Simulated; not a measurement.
## Is this Cr₃Si₈Mo structure a true minimum?

The cell was found from a structure generator's guess, not taken from experiment.

Method: DFT PBE, scalar-relativistic, plane waves, PAW. Cutoff 420 eV; k points 10×10×4 on the computed 12-atom cell (Γ-centred); Gaussian smearing, width 0.10 eV; no spin polarisation.

The cell below (12 atoms, space group Cmmm (No. 65)) is relaxed within its symmetry.

```
Cr Si Mo
1.0
     2.20900   -3.81764    0.00000
     2.20900    3.81764    0.00000
     0.00000    0.00000    8.81683
Cr Si Mo
3 8 1
Direct
  0.00000 0.00000 0.74737
  0.00000 0.00000 0.25263
  0.50000 0.50000 0.50000
  0.66446 0.33554 0.74454
  0.16349 0.83651 0.00000
  0.66446 0.33554 0.25546
  0.16154 0.83846 0.50000
  0.33554 0.66446 0.74454
  0.83651 0.16349 0.00000
  0.33554 0.66446 0.25546
  0.83846 0.16154 0.50000
  0.50000 0.50000 0.00000
```

For the test it was strained at random (σ = 1.5 % a component), the atoms were moved at random (σ = 0.05 Å), and all was relaxed again on a coarse 6×6×4 mesh (in the run’s order of axes) with 0.20 eV smearing, with no symmetry imposed.

Trial moments died out on the coarse mesh, so the last step has no spin; another magnetic start might hold.

Problem. What happens?

Solution. It returns, within 1 meV/atom of the unmoved cell on that mesh and with the same symmetry when read at 0.1 Å. So it is stable against the distortions that fit this cell and that this random move excites. Modes that don't fit the cell aren't tested.

Wall time of the runs with 12 atoms in the input, where recorded: PBE single point (2 runs), 13 to 25 s each; PBE cell relaxation (2 runs), 2.2 to 2.6 min each. They ran on 4 threads of Intel Xeon at 2.5 GHz (Skylake/Cascade Lake). Launch command: `dft run input.yaml --threads 4 --pin off --max-ram 8192MiB --backend cpu --events-out ev --progress --plain --runs-dir out`. This isn't a like-for-like benchmark. The hosts were shared, and the program was a development build.
